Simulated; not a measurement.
LaSc₃O₆ on the sites of A-La2O3 (relaxed group Pm) at its r2SCAN geometry, run in a plane-wave code at 2 levels of theory. Values at 0 K without nuclear motion; no magnetic order is allowed, and the phase may be a hypothetical one.

The PBE+SOC input:
```yaml
crystal:
  lattice:
    - [5.6743419546, 0.0, -0.0244623563]
    - [0.0, 3.4880071549, 0.0]
    - [-0.0255546727, 0.0, 6.264246413]
  atoms:
    - { symbol: La, position: [0.7962640305, 0.0, 0.3422386253] }
    - { symbol: Sc, position: [0.2782675139, 0.5, 0.1371728639] }
    - { symbol: O, position: [0.2943519636, 0.0, 0.3296933] }
    - { symbol: O, position: [0.6382937545, 0.5, 0.1442488301] }
    - { symbol: O, position: [0.0163048148, 0.0, -0.0288684977] }
    - { symbol: Sc, position: [0.7482785831, 0.5, 0.8254631992] }
    - { symbol: Sc, position: [0.252177077, 0.0, 0.6796084682] }
    - { symbol: O, position: [0.3577226388, 0.5, 0.8284213254] }
    - { symbol: O, position: [0.6293195608, 0.0, 0.6794225583] }
    - { symbol: O, position: [-0.0109799369, 0.5, 0.5625993074] }
kpoints:
  mp_grid: { grid: [4, 8, 4] }
  band_path:
    path:
      - [0.0, 0.0, 0.0]
      - [0.0, 0.5, 0.0]
      - [0.0, 0.5, 0.5]
      - [0.0, 0.0, 0.5]
      - [-0.5, 0.0, 0.5]
      - [-0.5, 0.5, 0.5]
      - [-0.5, 0.5, 0.0]
      - [-0.5, 0.0, 0.0]
    npoints: 1
hamiltonian:
  xc: pbe
scf:
  occupations: { method: fixed }
  n_extra_bands: 12
magnetization:
  noncollinear: true
  spin_orbit: true
output:
  forces: true
  stress: true
  eigenvalues: true
```

Main results, then, where recorded, the levels near the gap in eV from the Fermi energy (columns number the bands from 0), one row a point of the path (Γ, Z, D, B, A, E, C₂, Y₂):
```
Crystal: 10 atoms, lattice volume = 123.981 Å³
Symmetry: 2 space group operations + 2 with time reversal
Magnetic group: BNS 6.19 (UNI 26)
```
```
Basis set: ecut = 420 eV, 2415 PW (Γ)
k-points: 50 of 128 (time reversal used)
SCF 1 converged in 11 iterations: F = -16086.288963 eV  dr2 = 8.72e-8
Free energy (F): -16086.288963 eV
Fermi energy:    9.805280 eV
--- Forces (eV/Å), atoms counted from 1 ---
  atom   1  La      0.01485      0.00000    -0.00832
  atom   2  Sc    -0.04737      0.00000      0.05864
  atom   3  O       0.00273      0.00000      0.01556
  atom   4  O       0.05292      0.00000      0.08376
  atom   5  O     -0.01877      0.00000      0.04182
  atom   6  Sc      0.04297      0.00000      0.01324
  atom   7  Sc    -0.01744      0.00000    -0.01163
  atom   8  O       0.00041      0.00000    -0.03622
  atom   9  O       0.00033      0.00000    -0.06003
  atom  10  O     -0.03056      0.00000    -0.09680
--- Stress (GPa, compression-positive) ---
        2.774004       0.000000       0.003649
        0.000000       2.886194       0.000000
        0.003649       0.000000       2.640617
  P = ⅓ Tr σ = 2.7669 GPa (27.669 kbar)
```
```tsv
band_70	band_71	band_72	band_73	band_74	band_75	band_76	band_77	band_78	band_79	band_80	band_81	band_82	band_83	band_84	band_85
-0.996	-0.996	-0.649	-0.649	-0.543	-0.543	-0.295	-0.295	0.000	0.000	3.252	3.252	4.251	4.251	4.451	4.451
-1.096	-1.096	-0.912	-0.912	-0.761	-0.761	-0.587	-0.587	-0.339	-0.339	3.510	3.510	4.145	4.145	4.270	4.270
-0.954	-0.954	-0.730	-0.730	-0.511	-0.511	-0.365	-0.365	-0.299	-0.299	3.205	3.205	4.470	4.470	4.660	4.660
-1.213	-1.213	-0.913	-0.913	-0.626	-0.626	-0.484	-0.484	-0.179	-0.179	3.580	3.580	4.035	4.035	4.503	4.503
-0.788	-0.788	-0.774	-0.774	-0.421	-0.421	-0.233	-0.233	-0.063	-0.063	4.142	4.142	4.513	4.513	4.566	4.566
-0.980	-0.980	-0.883	-0.883	-0.790	-0.790	-0.467	-0.467	-0.306	-0.306	3.805	3.805	4.583	4.583	4.760	4.760
-0.930	-0.930	-0.818	-0.818	-0.619	-0.619	-0.511	-0.511	-0.187	-0.187	3.902	3.902	4.159	4.159	4.324	4.324
-1.005	-1.005	-0.938	-0.938	-0.595	-0.595	-0.421	-0.421	-0.342	-0.342	3.841	3.841	4.553	4.553	4.577	4.577
```

The PBE+SOC gap is indirect, 3.21 eV (Γ to D), below the direct gap of 3.25 eV at Γ.

Question: Another run on the same cell gave
```
Basis set: ecut = 500 eV, 3163 PW (Γ)
k-points: 50 of 128 (time reversal used)
SCF 1 converged in 9 iterations: F = -16118.904292 eV  dr2 = 1.24e-8
Free energy (F): -16118.904292 eV
Fermi energy:    9.517404 eV
--- Forces (eV/Å), atoms counted from 1 ---
  atom   1  La      0.00035      0.00000    -0.00079
  atom   2  Sc    -0.00068      0.00000    -0.00078
  atom   3  O       0.00057      0.00000      0.00117
  atom   4  O     -0.00013      0.00000      0.00043
  atom   5  O     -0.00101      0.00000      0.00012
  atom   6  Sc      0.00103      0.00000      0.00095
  atom   7  Sc      0.00059      0.00000      0.00126
  atom   8  O       0.00012      0.00000    -0.00115
  atom   9  O     -0.00065      0.00000    -0.00070
  atom  10  O     -0.00023      0.00000    -0.00052
--- Stress (GPa, compression-positive) ---
        0.008618       0.000000       0.000620
        0.000000       0.018453       0.000000
        0.000621       0.000000       0.010274
  P = ⅓ Tr σ = 0.0124 GPa (0.124 kbar)
```
```tsv
band_35	band_36	band_37	band_38	band_39	band_40	band_41	band_42
-1.016	-0.661	-0.556	-0.306	0.000	3.699	4.748	4.947
-1.114	-0.937	-0.778	-0.593	-0.345	3.908	4.611	4.729
-0.976	-0.733	-0.447	-0.429	-0.321	3.620	4.951	5.154
-1.242	-0.919	-0.635	-0.498	-0.180	4.024	4.524	4.997
-0.797	-0.795	-0.439	-0.242	-0.057	4.614	5.024	5.070
-0.973	-0.882	-0.867	-0.472	-0.315	4.252	5.057	5.224
-0.949	-0.835	-0.625	-0.528	-0.188	4.354	4.634	4.769
-1.018	-0.937	-0.612	-0.437	-0.346	4.313	5.029	5.079
```
Which level of theory and mesh gave it?

Answer: It is r2SCAN, on 4×8×4; the blocks that differ from the first input, but for the band path:
```yaml
hamiltonian:
  xc: r2scan
scf:
  occupations: { method: fixed }
  n_extra_bands: 6
```
(magnetization left out)
The r2SCAN gap is indirect, 3.62 eV (Γ to D), below the direct gap of 3.70 eV at Γ. The mean stress is close to zero (0.01 GPa).

Totals of different functionals, or with and without spin-orbit coupling, can't be compared.

Only the levels marked +SOC include spin-orbit coupling.

Cost: 5 timed runs behind this (inputs of 10 atoms) took 21 s to 3 min of wall time each (median 1.9 min), on 4 threads of Arm Neoverse V1. Among them: PBE band structure, 21 s; r2SCAN single point, 36 s; PBE relaxation, 2.1 min; r2SCAN relaxation, 3 min. Launch command: `dft run input.yaml --threads 4 --pin off --max-ram 6451MiB --backend cpu --events-out ev --progress --plain --runs-dir out`. Each time covers all that its run computed. The hosts were shared, and the program was a development build.
